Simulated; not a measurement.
Computed with DFT PBE, scalar-relativistic, plane waves, PAW. All cells share a 420 eV cutoff and Γ-centred k meshes spaced at most about 0.3 Å⁻¹ (about 0.25 or finer for metals, 2π included). No spin polarisation.

All energies are static (0 K, no zero-point motion).

Question: Order these relaxed structures of Ca₃TlRh by energy, lowest first, with the energy over the lowest of them.
A.

```
CELL_PARAMETERS angstrom
5.47981 0.00000 0.00000
0.00000 5.47981 0.00000
0.00000 0.00000 5.47981
ATOMIC_POSITIONS crystal
Ca 0.50000 0.00000 0.00000
Ca 0.00000 0.50000 0.00000
Ca 0.00000 0.00000 0.50000
Tl 0.50000 0.50000 0.50000
Rh 0.00000 0.00000 0.00000
```

B.

```
CELL_PARAMETERS angstrom
7.85445 0.00000 0.00000
-3.92723 6.80215 0.00000
0.00000 0.00000 5.66849
ATOMIC_POSITIONS crystal
Ca 0.82318 0.64637 0.75000
Ca 0.35363 0.17682 0.75000
Ca 0.82318 0.17682 0.75000
Ca 0.17682 0.35363 0.25000
Ca 0.64637 0.82318 0.25000
Ca 0.17682 0.82318 0.25000
Tl 0.66667 0.33333 0.25000
Tl 0.33333 0.66667 0.75000
Rh 0.00000 0.00000 0.00000
Rh 0.00000 0.00000 0.50000
```

C.

```
CELL_PARAMETERS angstrom
4.43477 0.00000 0.00000
-1.67603 5.67817 0.00000
-2.12594 -1.96190 5.84670
ATOMIC_POSITIONS crystal
Ca 0.29738 0.92839 0.19489
Ca 0.70262 0.07161 0.80511
Ca 0.00000 0.50000 0.50000
Tl 0.50000 0.50000 0.00000
Rh 0.00000 0.00000 0.50000
```

Answer: B (0 meV/atom), A (62 meV/atom), C (75 meV/atom). Forms: B P6_3/mmc; A antiperovskite type, Pm-3m; C P-1. Counting all near atoms (those within 1.25 times the shortest distance at each site; a plus sign parts nearer from farther groups; a slash parts the counts of unlike sites): B has Ca 2, Tl 6+6, Rh 8; A has Ca 2, Tl 12+8, Rh 6; C has Ca 4/2+4, Tl 10, Rh 6. All come from invented guesses. The lowest form computed isn't among them: it has space group P6_3/m (No. 176), 29.7 Å³/atom and lies 33 meV/atom below the best shown.

For metals, differences of a few meV/atom aren't resolved. These runs have no spin–orbit coupling, which can matter for Tl. Cells relaxed within their symmetry can be saddle points. Some structure types and database cells were kept out of the candidates from the start, so a known form may be missing.
